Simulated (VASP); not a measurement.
# MoS2 in VASP: single point with PBEsol+D3(BJ)

Aim: the single point of MoS2 with PBEsol+D3(BJ).

All numbers are computed with VASP 6.6.1; they aren't measurements. Logs are shortened: lines on timing, memory, paths and dates and some standing lists are left out, and cuts for length are marked.

## Step 1: The structure

The cell holds a slab with vacuum, 3 atoms: a = 3.176 Å, b = 3.176 Å, c = 24.520 Å, α = 90.00°, β = 90.00°, γ = 120.00°.

The cell was built by a generator and needn't be a form met in nature.

## Step 2: Single point, PBEsol+D3(BJ)

INCAR reads:

```
SYSTEM = MoS2
ALGO = Normal ; DIPOL = 0.5 0.5 0.381
EDIFF = 1E-6 ; ENCUT = 520
GGA = PS ; IDIPOL = 3
ISIF = 2 ; ISMEAR = 0
IVDW = 12 ; LASPH = .TRUE.
LCHARG = .FALSE. ; LDIPOL = .TRUE.
LREAL = .FALSE. ; LWAVE = .FALSE.
NBANDS = 20 ; NELM = 100
PREC = Accurate ; SIGMA = 0.04
```

KPOINTS reads:

```
k-points
0
G
  12 12 1
  0 0 0
```

POSCAR reads:

```
MoS2
1.0
    3.1756097327      0.0000000000      0.0000000000
   -1.5878048663      2.7501587011      0.0000000000
    0.0000000000      0.0000000000     24.5200000000
S Mo
2 1
Direct
    0.6666666667      0.3333333333      0.3179512818
    0.6666666667      0.3333333333      0.4436300643
    0.3333333333      0.6666666667      0.3809287175
```

Potentials or basis: VASP PAW PBE potentials, release 64 (S, Mo_sv).

Command:

```bash
cat potpaw_PBE.64/S/POTCAR potpaw_PBE.64/Mo_sv/POTCAR > POTCAR
mpirun -np 1 vasp_std > vasp.out
```

OUTCAR:

```text
SYSTEM = MoS2
   EDIFF = 1E-6
   ENCUT = 520
   GGA = PS
   ISIF = 2
   ISMEAR = 0
   IVDW = 12
   LASPH = .TRUE.
   LREAL = .FALSE.
   NELM = 100
   PREC = Accurate
 IVDW          = 12

 ion  position               nearest neighbor table
   1  0.667  0.333  0.318-   3 2.40   3 2.40   3 2.40
   2  0.667  0.333  0.444-   3 2.39   3 2.39   3 2.39
   3  0.333  0.667  0.381-   2 2.39   2 2.39   2 2.39   1 2.40   1 2.40   1 2.40

  LATTYP: Found a hexagonal cell.
 ALAT       =     3.1756097327
 C/A-ratio  =     7.7213518234

  Lattice vectors:

 A1 = (   3.1756097327,   0.0000000000,   0.0000000000)
 A2 = (  -1.5878048663,   2.7501587011,   0.0000000000)
 A3 = (   0.0000000000,   0.0000000000,  24.5200000000)

Analysis of symmetry for initial positions (statically):
=====================================================================
 Subroutine PRICEL returns:
 Original cell was already a primitive cell.

 Routine SETGRP: Setting up the symmetry group for a
 hexagonal supercell.

 Subroutine GETGRP returns: Found  6 space group operations
 (whereof  6 operations were pure point group operations)
 out of a pool of 24 trial point group operations.

The static configuration has the point symmetry C_3v.

Analysis of symmetry for dynamics (positions and initial velocities):
=====================================================================
 Subroutine PRICEL returns:
 Original cell was already a primitive cell.

 Routine SETGRP: Setting up the symmetry group for a
 hexagonal supercell.

 Subroutine GETGRP returns: Found  6 space group operations
 (whereof  6 operations were pure point group operations)
 out of a pool of 24 trial point group operations.

The dynamic configuration has the point symmetry C_3v.

 Subroutine INISYM returns: Found  6 space group operations
 (whereof  6 operations are pure point group operations),
 and found     1 'primitive' translations

----------------------------------------------------------------------------------------

                                     Primitive cell

  volume of cell :     214.1437

  direct lattice vectors                    reciprocal lattice vectors
     3.175609733  0.000000000  0.000000000     0.314900156  0.181807690  0.000000000
    -1.587804866  2.750158701  0.000000000     0.000000000  0.363615380  0.000000000
     0.000000000  0.000000000 24.520000000     0.000000000  0.000000000  0.040783034

  length of vectors
[... 83 lines left out ...]
   NFREE  =      0    steps in history (QN), initial steepest desc. (CG)
   ISIF   =      2    stress and relaxation
   ISYM   =      2    0-nonsym 1-usesym 2-fastsym
   POTIM  = 0.5000    time-step for ionic-motion
   TEBEG  =    0.0;   TEEND  =   0.0 temperature during run
   PSTRESS=    0.0 pullay stress
   NELECT =      26.0000    total number of electrons
   NUPDOWN=      -1.0000    fix difference up-down
   EMIN   =  10.00;   EMAX   =-10.00  energy-range for DOS
   EFERMI =   0.00;   METHOD = LEGACY
   ISMEAR =     0;   SIGMA  =   0.04  broadening in eV -4-tet -1-fermi 0-gaus
   EFERMI_NEDOS =   21; number of points for ismear=-14 and -15
   IALGO  =     38    algorithm
   IMIX   =      4    mixing-type and parameters
     AMIX     =   0.40;   BMIX     =  1.00
     AMIX_MAG =   1.60;   BMIX_MAG =  1.00
  volume/ion in A,a.u.               =      71.38       481.70
  Fermi-wavevector in a.u.,A,eV,Ry     =   0.810645  1.531897  8.941010  0.657146
  Thomas-Fermi vector in A             =   1.919859
   LORBIT       =      0    0 simple, 1 ext, 2 COOP (PROOUT), +10 PAW based schemes
   GGA     = PS    functional components
   LHFCALC =     F    Hartree Fock is set to
   AEXX    =    0.0000 exact exchange contribution
   IVDW    =    12    specifies the selected vdW correction
   LEPSILON=     F    determine dielectric tensor
   LRPA    =     F    only Hartree local field effects (RPA)
 non-spin polarized calculation
 Gauss-broadening in eV      SIGMA  =   0.04
  energy-cutoff  :      520.00
  volume of cell :      214.14
 maximum number of plane-waves:      5810
 NGX is ok and might be reduce to    24
   NGX = 11   NGY = 11   NGZ = 91

 dipolmoment           0.000000      0.000000     -0.000063 electrons x Angstroem

 number of electron      25.9999999 magnetization

 dipolmoment           0.000000      0.000000      0.000278 electrons x Angstroem

 Free energy of the ion-electron system (eV)
  ---------------------------------------------------
  ext. energy  EPLUGINS =         0.00000000
  ---------------------------------------------------
  free energy    TOTEN  =       -23.41335665 eV

  energy without entropy =      -23.41335665  energy(sigma->0) =      -23.41335665

 E-fermi :  -2.4629     XC(G=0):  -3.1336

 val. band max:       -2.7276010526   @ k =   0.0000   0.0000   0.0000
 cond. band min:      -1.1561322854   @ k =   0.3333   0.3333   0.0000
 fundamental gap:      1.5714687672
 Fermi energy:        -2.4629234710

 k-point     1 :       0.0000    0.0000    0.0000
  band No.  band energies     occupation
      1     -63.5274      2.00000
      2     -37.7167      2.00000
      3     -37.4987      2.00000
      4     -37.4987      2.00000
      5     -16.9441      2.00000
      6     -15.5442      2.00000
[... 426 lines left out ...]
     19       4.8824      0.00000
     20       6.8572      0.00000

------------------------ aborting loop because EDIFF is reached ----------------------------------------

 vacuum level on the upper side and lower side of the slab       (xc-potential included)        -0.005        -0.011

 Edisp (eV)   -0.72399

 E8    (eV) :    -0.4747

  FORCE on cell =-STRESS in cart. coord.  units (eV):
  Direction    XX          YY          ZZ          XY          YZ          ZX
  --------------------------------------------------------------------------------------
  -------------------------------------------------------------------------------------
  Total      -1.65062    -1.65062     0.15924    -0.00000     0.00000     0.00000
  in kB     -12.34956   -12.34956     1.19140    -0.00000     0.00000     0.00000
  external pressure =       -7.84 kB  Pullay stress =        0.00 kB

 VOLUME and BASIS-vectors are now :
 -----------------------------------------------------------------------------
  energy-cutoff  :      520.00
  volume of cell :      214.14
      direct lattice vectors                 reciprocal lattice vectors
     3.175609733  0.000000000  0.000000000     0.314900156  0.181807690  0.000000000
    -1.587804866  2.750158701  0.000000000     0.000000000  0.363615380  0.000000000
     0.000000000  0.000000000 24.520000000     0.000000000  0.000000000  0.040783034

 POSITION                                       TOTAL-FORCE (eV/Angst)
 -----------------------------------------------------------------------------------
      1.58780      0.91672      7.79617         0.000000      0.000000     -0.007272
      1.58780      0.91672     10.87781        -0.000000     -0.000000      0.113135
     -0.00000      1.83344      9.34037         0.000000      0.000000     -0.105863
 -----------------------------------------------------------------------------------
    total drift:                                0.000000     -0.000000      0.000167

  FREE ENERGIE OF THE ION-ELECTRON SYSTEM (eV)
  ---------------------------------------------------
  free  energy   TOTEN  =       -24.1373420631 eV

  energy  without entropy=      -24.1373420631  energy(sigma->0) =      -24.13734206

 vacuum level on the upper side and lower side of the slab         3.175         3.169
```

Run time: 97 s. Hardware: 1 thread of Intel Xeon Platinum 8488C (Sapphire Rapids), shared host; peak memory 0.35 GiB.

Results:

```
Free energy                : -24.1373 eV
Largest force              : 0.113 eV/Å
Band gap on the k mesh     : 1.57 eV, indirect (least direct gap 1.67 eV)
Dispersion energy per atom : -0.241 eV
```

Forces in eV/Å, atoms in the order of the input:
```
S    0.000  0.000 -0.007
S    0.000  0.000  0.113
Mo   0.000  0.000 -0.106
```

Caveat: the PAW data sets were made with another functional, which shifts forces and pressure a little.
